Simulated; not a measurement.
Theory: DFT PBE, scalar-relativistic, plane waves, PAW. Settings: cutoff 420 eV, Γ-centred meshes spaced at most about 0.3 Å⁻¹, and about 0.25 Å⁻¹ or finer for metals (2π included), Gaussian smearing. No spin polarisation.

All energies are static (0 K, no zero-point motion).

Two forms of Zr3TiSi8 were relaxed alike.

A.

```
CELL_PARAMETERS angstrom
4.30156 -4.44626 0.00000
4.30156 4.44626 0.00000
0.00000 0.00000 5.03941
ATOMIC_POSITIONS crystal
Zr 0.00000 0.50000 0.74848
Zr 0.50000 0.00000 0.25152
Zr 0.00000 0.00000 0.50000
Ti 0.50000 0.50000 0.00000
Si 0.83553 0.34764 0.24490
Si 0.34764 0.83553 0.75510
Si 0.16447 0.65236 0.24490
Si 0.65236 0.16447 0.75510
Si 0.65286 0.65286 0.50000
Si 0.16103 0.16103 0.00000
Si 0.34714 0.34714 0.50000
Si 0.83897 0.83897 0.00000
```

B.

```
CELL_PARAMETERS angstrom
7.30478 0.00000 0.00000
0.00000 1.83510 7.26025
0.00000 -1.83510 7.26025
ATOMIC_POSITIONS crystal
Zr 0.00000 0.10346 0.10346
Zr 0.25140 0.89414 0.89414
Zr 0.74860 0.89414 0.89414
Ti 0.50000 0.10515 0.10515
Si 0.00000 0.44950 0.44950
Si 0.50000 0.44898 0.44898
Si 0.25772 0.55900 0.55900
Si 0.74228 0.55900 0.55900
Si 0.00000 0.74876 0.74876
Si 0.50000 0.74397 0.74397
Si 0.25432 0.24694 0.24694
Si 0.74568 0.24694 0.24694
```

Question: Which is lower in energy, and by how much?

Answer: B is lower, by 80 meV/atom. A has space group C222 (No. 21), 16.1 Å³/atom and no gap on its mesh; B has space group Amm2 (No. 38), 16.2 Å³/atom and no gap. B holds Si–Si nets (shortest 2.38 Å); in A the shortest Si–Si distance is 2.58 Å, near bonding range too. In A, Zr on a site of symmetry 2 has 4 Si at 2.67–2.68 Å, 6 Si at 2.85–2.94 Å, 2 Zr at 3.34 Å and 2 Ti at 3.34 Å; around Ti lie 4 Si at 2.62 Å, 6 Si at 2.84–2.92 Å and 4 Zr at 3.34 Å; Si on a site of symmetry 1 is surrounded by 3 Si at 2.58–2.73 Å, 1 Ti at 2.62 Å, 4 Zr at 2.73–2.94 Å, 2 Si at 2.93–3.02 Å and 4 Si at 3.28–3.42 Å; 3 more sites not described. In B, around Zr on a site of symmetry mm2 lie 10 Si at 2.71–2.89 Å, 4 Zr at 3.55–3.67 Å and 2 Ti at 3.65 Å; Ti has 8 Si at 2.64–2.73 Å, 2 Si at 2.92 Å, 4 Zr at 3.56–3.65 Å and 2 Ti at 3.67 Å; Si on a site of symmetry mm2 has 2 Si at 2.46 Å, 4 Zr at 2.72 Å and 2 Zr at 2.89 Å; 6 more sites not described. Both come from invented guesses. Shaken at random and relaxed again, A came back. Shaken at random and relaxed again, B came back. Checks on A: no imaginary mode at Γ (other wave vectors untested).

Cells without such a test can be saddle points.

B is an ordered variant of the C49 structure of ZrSi2, and A of the C54 structure of TiSi2, so the preference for B by 80 meV/atom fits the Zr-rich composition. The two have nearly the same volume, so denser packing doesn't explain the order. The difference probably lies in the silicon bonding. B contains zigzag chains with Si–Si contacts of 2.38 and 2.46 Å, close to normal covalent bonds, alongside flatter nets with longer, more delocalised contacts. In A, the silicon contacts start at 2.58 Å, the shortest running between close-packed-like metal–silicon layers, and they are probably weaker and more delocalised than the chain bonds in B. The larger Zr atom probably favours the C49 framework too, while the smaller Ti draws some of its silicon neighbours closer. Since pure TiSi2 prefers C54, the balance should shift towards A's structure type as Ti replaces Zr. The comparison doesn't show whether B is stable against separation into ZrSi2 and TiSi2.
